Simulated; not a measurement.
Computed with DFT PBE, scalar-relativistic, plane waves, PAW. All cells share a 420 eV cutoff and Γ-centred k meshes spaced at most about 0.3 Å⁻¹ (about 0.25 or finer for metals, 2π included). Collinear spin in cells that started with moments and kept them past the coarse steps, no spin elsewhere.

Temperature and zero-point effects are left out.

Two relaxed structures of Y₂ScAs₃:

A. (site moments Sc 0.7 μB)

```
Y Sc As
1.0
    -2.51116    2.51116    7.64404
     2.51116   -2.51116    7.64404
     2.51116    2.51116   -7.64404
Y Sc As
2 1 3
Cartesian
  0.0000 0.0000 4.8695
  0.0000 0.0000 10.4186
  0.0000 0.0000 0.0000
  0.0000 2.5112 3.8220
  2.5112 0.0000 3.8220
  0.0000 0.0000 7.6440
```

B. (site moments Sc 0.7 μB)

```
Y Sc As
1.0
     6.74214    0.00000    0.00000
    -3.37107    5.83886    0.00000
     0.00000    0.00000    4.05239
Y Sc As
2 1 3
Cartesian
  0.0000 3.8926 0.0000
  3.3711 1.9463 0.0000
  0.0000 0.0000 0.0000
  3.3711 0.0000 2.0262
  1.6855 2.9194 2.0262
  -1.6855 2.9194 2.0262
```

Problem. Which would you expect to be lower, and how large is the difference?

Solution. B is lower, by 128 meV/atom. A has space group I4/mmm (No. 139), 32.1 Å³/atom and no gap on its mesh; B has space group P6/mmm (No. 191), 26.6 Å³/atom and no gap. Counting As atoms around Sc and Y (those within 1.25 times the shortest such distance or 1.15 times the sum of covalent radii, 1.27 where that leaves under three; the shortest distance is added where it exceeds 1.18 times the sum of covalent radii), A has Y 5, Sc 4 from 3.6 Å and B has Y 6, Sc 12 from 3.9 Å. The denser one is the lower, and pressure would at first widen the difference. In A, Y has 5 As at 2.72–2.77 Å; Sc has 4 As at 3.55 Å; around As on a site of symmetry -4m2 lie 4 Y at 2.72 Å; 1 more site not described. In B, Y has 6 As at 2.81 Å, 3 Sc at 3.89 Å and 5 Y at 3.89–4.05 Å; Sc is surrounded by 6 Y at 3.89 Å, 12 As at 3.93 Å and 2 Sc at 4.05 Å; As is surrounded by 4 Y at 2.81 Å, 4 As at 3.37 Å and 4 Sc at 3.93 Å. Both come from invented guesses. A third cell relaxed alike, in P-6m2, lies 95 meV/atom below the lower of the two.

The magnetic state reached may not be the lowest. Cells relaxed within their symmetry can be saddle points. Some candidate types were left out of the draw beforehand, so a known form may be missing.

Time and hardware: 3 of the runs behind this (PBE cell relaxation; inputs of 6 atoms) needed 5 to 28 min of wall time each, on one thread of Arm Neoverse N1. Launch command: `dft run input.yaml --threads 1 --pin off --max-ram 2560MiB --backend cpu --events-out ev --progress --plain --runs-dir out`. The hosts were shared, so the times are rough. The program was a development build.
